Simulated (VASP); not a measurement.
# CaSe, self-consistent run: which settings are enough?

CaSe, I4mm (no. 107), 2 atoms in the cell. PBE; PAW potentials Se, Ca_sv (PBE set). VASP 6.6.1. The cell is changed on purpose: last atom moved by 0.04 Å along z, cell strained by +1.5% along z.

Wanted: stress within 0.2 GPa.

What the run is for: stress.

POSCAR:
```
CaSe
1.0
    0.0000000000      2.9560000000      3.0003400000
    2.9560000000      0.0000000000      3.0003400000
    2.9560000000      2.9560000000      0.0000000000
Se Ca
1 1
Direct
    0.5000000000      0.5000000000      0.5000000000
    0.0067659000      0.0067659000     -0.0067659000
```

The series start from Plane-wave cutoff (eV): 340; k-point mesh: 7 × 7 × 7; Aspherical gradient terms in the spheres (LASPH): yes; Delay and inner steps: defaults; Electronic threshold (eV): 1e-6. Each series keeps the choices made before it, and each single choice may use up half of a tolerance.

## Plane-wave cutoff (eV)

| Plane-wave cutoff (eV) | Stress, largest deviation (GPa) | SCF iterations |
|---|---|---|
| 210 | 1.65 | 14 |
| 260 | 0.18 | 13 |
| 300 | 0.12 | 13 |
| 340 | 0.08 | 13 |
| 400 | 0.03 | 13 |
| 460 | 0.03 | 13 |
| 560 | 0.01 | 13 |
| 660 (reference) | 0.00 | 13 |

## k-point mesh

| k-point mesh | Stress, largest deviation (GPa) | SCF iterations |
|---|---|---|
| 2 × 2 × 2 | 3.15 | 13 |
| 3 × 3 × 3 | 0.51 | 13 |
| 4 × 4 × 4 | 0.12 | 13 |
| 5 × 5 × 5 | 0.03 | 13 |
| 7 × 7 × 7 | 0.00 | 13 |
| 8 × 8 × 8 | 0.00 | 13 |
| 10 × 10 × 10 | 0.00 | 13 |
| 13 × 13 × 13 (reference) | 0.00 | 13 |

## Aspherical gradient terms in the spheres (LASPH)

| Aspherical gradient terms in the spheres (LASPH) | Stress, largest deviation (GPa) | SCF iterations | Time (s) |
|---|---|---|---|
| yes | 0.00 | 13 | 5.4 |
| no | 0.00 | 13 | 4.3 |

## Delay and inner steps

| Delay and inner steps | Stress, largest deviation (GPa) | SCF iterations | Time (s) |
|---|---|---|---|
| defaults | 0.00 | 13 | 5.4 |
| NELMDL=-2 | 0.00 | 11 | 5.0 |
| NELMDL=-8 | 0.00 | 16 | 6.0 |
| NELMDL=-12 | 0.00 | 20 | 6.9 |
| NRMM=2 | 0.01 | 12 | 4.5 |
| NRMM=6 | 0.00 | 13 | 5.4 |
| WEIMIN=0.001 | 0.00 | 13 | 5.3 |

## Electronic threshold (eV)

| Electronic threshold (eV) | Stress, largest deviation (GPa) | SCF iterations | Time (s) |
|---|---|---|---|
| 0.001 | 0.23 | 9 | 3.8 |
| 0.0001 | 0.01 | 11 | 4.6 |
| 1e-5 | 0.00 | 12 | 4.9 |
| 1e-6 | 0.00 | 13 | 5.4 |
| 1e-7 | 0.00 | 14 | 5.8 |
| 1e-8 (reference) | 0.00 | 16 | 6.6 |

## Question

The rows run from the loosest to the tightest (no order: aspherical gradient terms in the spheres, delay and inner steps). For each series: choose the loosest value from which every tighter one stays within half of the tolerance; where there is no order, keep the first row unless others stay within half of the tolerance and take at least 30 % less time, and then take the fastest.

## Answer

- Plane-wave cutoff (eV): 340
- k-point mesh: 5 × 5 × 5
- Aspherical gradient terms in the spheres (LASPH): yes
- Delay and inner steps: defaults
- Electronic threshold (eV): 0.0001

## All choices together

| Input | Stress, largest deviation (GPa) |
|---|---|
| the program's defaults (naive) | 0.04 |
| chosen settings | 0.06 |
| reference settings throughout | 0.00 |

The tolerance is met.

Values of the reference run: Stress: 1.05, 0, 0, 0, 1.05, 0, 0, 0, -0.1612 GPa.

## The input

INCAR:
```
SYSTEM = CaSe
GGA = PE
ISMEAR = 0
SIGMA = 0.03
LWAVE = .FALSE.
LCHARG = .FALSE.
ISIF = 2
PREC = Accurate
LASPH = .TRUE.
LREAL = .FALSE.
ALGO = Normal
EDIFF = 1E-4
NELM = 120
GGA_COMPAT = .FALSE.
ENCUT = 340
EFERMI = MIDGAP
```

KPOINTS:
```
Automatic mesh
0
Gamma
  5 5 5
  0 0 0
```

Commands:
```
cat potpaw_PBE.64/Se/POTCAR potpaw_PBE.64/Ca_sv/POTCAR > POTCAR
mpirun -np 1 vasp_std > vasp.out
```

The naive input happens to agree within the tolerance here, in 1.4 s.

The chosen input took VASP 6.6.1 4.6 s on 1 core (AMD EPYC 9R45 (Zen 5)), a shared host.

## An input that fails: too few bands

VASP's message: The number of bands is not sufficient to hold all electrons. I am sorry, but this calculation does not make sense. If you want to calculate only selected states, you need to set either EFERMI or EREF. EREF specifies around which energy states are supposed to be calculated. I found NBANDS = 7, NELECT = ….

Changes against the starting input:
```
- NELM = 120
+ NELM = 84
+ NBANDS = 7
```
